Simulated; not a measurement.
## Levels of theory for La3InN4 (ordering on wurtzite)

All numbers come from an electronic-structure code. Non-magnetic throughout. Whether this structure exists isn't addressed.

Structure: La3InN4, ordered on the wurtzite lattice (Cm) with 8 atoms a cell (no longer in that coordination), at its r2SCAN minimum. Space group Cm (No. 8), monoclinic; conventional cell a = 13.317 Å, b = 3.989 Å, c = 7.141 Å, β = 122.2°, 20.06 Å³ an atom. In is surrounded by 4 N at 2.15–2.33 Å; La is surrounded by 5 N at 2.41–2.70 Å; N is surrounded by 1 In at 2.30 Å and 3 La at 2.41–2.42 Å; N is surrounded by 1 In at 2.15 Å and 3 La at 2.38–2.60 Å; La is surrounded by 4 N at 2.33–2.67 Å; La is surrounded by 4 N at 2.37–2.54 Å; N is surrounded by 4 La at 2.33–2.42 Å; N is surrounded by 2 In at 2.33 Å and 3 La at 2.54–2.70 Å.

```
In La N
1.0
     6.66077   -1.99452   -0.52204
     6.66077    1.99452   -0.52204
    -3.35687    0.00000    6.30326
In La N
1 3 4
Cartesian
  12.0937 0.0000 1.1424
  0.6414 0.0000 5.6555
  4.1930 0.0000 4.7483
  8.5566 0.0000 1.9319
  10.0745 0.0000 0.0463
  -1.5848 0.0000 4.3063
  2.0955 0.0000 3.7232
  6.2800 0.0000 0.7976
```

On this one geometry the levels give:
```
  level  k mesh  gap (eV)      kind               edges  least direct gap (eV)        rough cost
    PBE   8×8×4      0.74  indirect              L₂ → Γ                   1.15  110 core-seconds
PBE+SOC   8×8×4      0.70  indirect  (1/8, -1/4, 0) → Γ                   1.15   14 core-minutes
 r2SCAN   8×8×4      1.01  indirect              L₂ → Γ                   1.43    3 core-minutes
  HSE06   4×4×4      1.68  indirect              L₂ → Γ                   2.06   24 core-minutes
   PBE0   4×4×4      2.36  indirect              L₂ → Γ                   2.72   24 core-minutes
```
PBE, PBE+SOC: smearing of 0.02 eV; the others have fixed occupations.
Wave cutoffs: 420 eV, 500 eV (r2SCAN).
Costs come from shared machines and give only the order; PBE's includes the band path. The runs had 4 threads of Arm Neoverse V1, with other jobs on the host.

With HSE06 the valence top lies at L₂ and the conduction bottom at Γ, 1.68 eV higher; the smallest vertical gap, at Γ, is 2.06 eV. Spin-orbit coupling changes the PBE gap by -0.039 eV, to 0.70 eV.

r2SCAN covers 28 % of the step from PBE to HSE06, while HSE06 needs about 7 times r2SCAN's rough cost (on a coarser mesh). For gaps to 0.1 eV, spin-orbit coupling (up to 0.039 eV on PBE's least or direct gap) can be left out. Among these functionals the gap stays indirect.

Only the levels marked +SOC include spin-orbit coupling.
